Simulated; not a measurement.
Here is a calculation.

File input.yaml:

```yaml
crystal:
  lattice:
    - [1.64034611, -2.1180379, 0.0]
    - [1.64034611, 2.1180379, 0.0]
    - [0.0, 0.0, 4.3094211]
  atoms:
    - { symbol: W, position: [0.5, 0.5, 0.5] }
    - { symbol: C, position: [0.0, 0.0, 0.0] }
kpoints:
  mp_grid: { grid: [10, 10, 6] }
scf:
  occupations: { method: fermi_dirac, width: 0.05 }
hamiltonian:
  xc: pbe
  pseudopotentials: { kind: all_electron, datasets: crystal }
output:
  forces: true
  stress: true
  eigenvalues: true
  dos: { projected: false, de: 0.2, e_range: [-14, 10] }
```

Potentials or basis: all-electron PAW datasets made for the crystal.

The run is started by

```console
$ dft run input.yaml --threads 1 --pin off --max-ram 3072MiB --backend cpu --events-out ev --progress --plain --runs-dir out
```

(1) What does it give for the band gap on the k mesh?

(2) What does it give for the pressure?

Answers

(1) none (metal or under the smearing width).

(2) -32.2 GPa.

Caveat: the pressure on the cell as given is tens of GPa; the program warned that the printed levels may be off, so bands, gaps and densities of states are rough; the density of states is complete only up to the lowest level of the last band computed.

Run time: the run behind this (2 atoms in its input) needed 60 s on one thread of Intel Xeon at 2.5 GHz (Skylake/Cascade Lake), with a peak memory of 0.63 GiB. The host was shared, so the time is rough. The program was a development build.
